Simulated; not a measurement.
**TaGe3W2: start and end of a relaxation**

The cell of TaGe3W2 is invented: species swapped into a database cell of Zr2As3S (P4mm, No. 99), with W on the Zr sites, Ge on the As sites and Ta on the S sites. Lengths were set from tabulated atomic sizes, so they are only a guess.

start.xyz

```xyz
6
Lattice="3.5767 0.0000 0.0000 0.0000 3.5767 0.0000 0.0000 0.0000 7.5934" Properties=species:S:1:pos:R:3 pbc="T T T"
Ta    0.0000    0.0000    4.7470
Ge    1.7884    0.0000    7.5824
Ge    0.0000    1.7884    7.5824
Ge    1.7884    1.7884    2.8770
W     1.7884    1.7884    5.5325
W     0.0000    0.0000    2.0520
```

The calculation used an electronic-structure code, DFT PBE, scalar-relativistic, plane waves, PAW. Cutoff 420 eV, Gaussian smearing, Γ-centred meshes. Cell and atoms relax first on a coarse mesh, the cell is then made exact in the group found at 0.06 to 0.08 Å, and last on a converged mesh; the steps can't lower the symmetry of their start. No spin polarisation.

end.xyz

```xyz
6
Lattice="3.5343 0.0000 0.0000 0.0000 3.5343 0.0000 0.0000 0.0000 8.0786" Properties=species:S:1:pos:R:3 pbc="T T T"
Ta    0.0000    0.0000    4.7950
Ge    1.7671    0.0000    0.0256
Ge    0.0000    1.7671    0.0256
Ge    1.7671    1.7671    3.2466
W     1.7671    1.7671    6.0370
W     0.0000    0.0000    2.0274
```

The symmetry stays P4mm (No. 99). The volume per atom grows by 3.9 %, from 16.2 to 16.8 Å³. The shortest distance goes from 2.53 Å (Ge–Ge) to 2.50 Å (Ge–Ge).

| Quantity | Value |
| --- | --- |
| Volume per atom | 16.82 Å³ |
| Density | 12.61 g/cm³ |
| Formation energy | +0.26 eV/atom |
| Gap on the 10×10×4 mesh of the 6-atom cell | 0 eV (a metal) |

Energies over the elements count from the elements' standard structures at the same level, with no fitted energy shifts. A positive value: parting into the elements would lower its energy.

The last run used Gaussian smearing of 0.10 eV. Spin–orbit coupling, which can matter for Ta and W, is left out. A structure relaxed within its symmetry needn't be a true minimum. Another cell of the same search, in P6_3/mcm, lies 149 meV/atom lower, so this cell isn't the stable form at this level.

Run times: 3 of the runs behind this (PBE cell relaxation; inputs of 6 to 12 atoms) took 16 to 78 s of wall time each, on one thread of Intel Xeon 6975P-C (Granite Rapids). Launch command: `dft run input.yaml --threads 1 --pin off --max-ram 2560MiB --backend cpu --events-out ev --progress --plain --runs-dir out`. The hosts were shared with other jobs. The program was a development build.
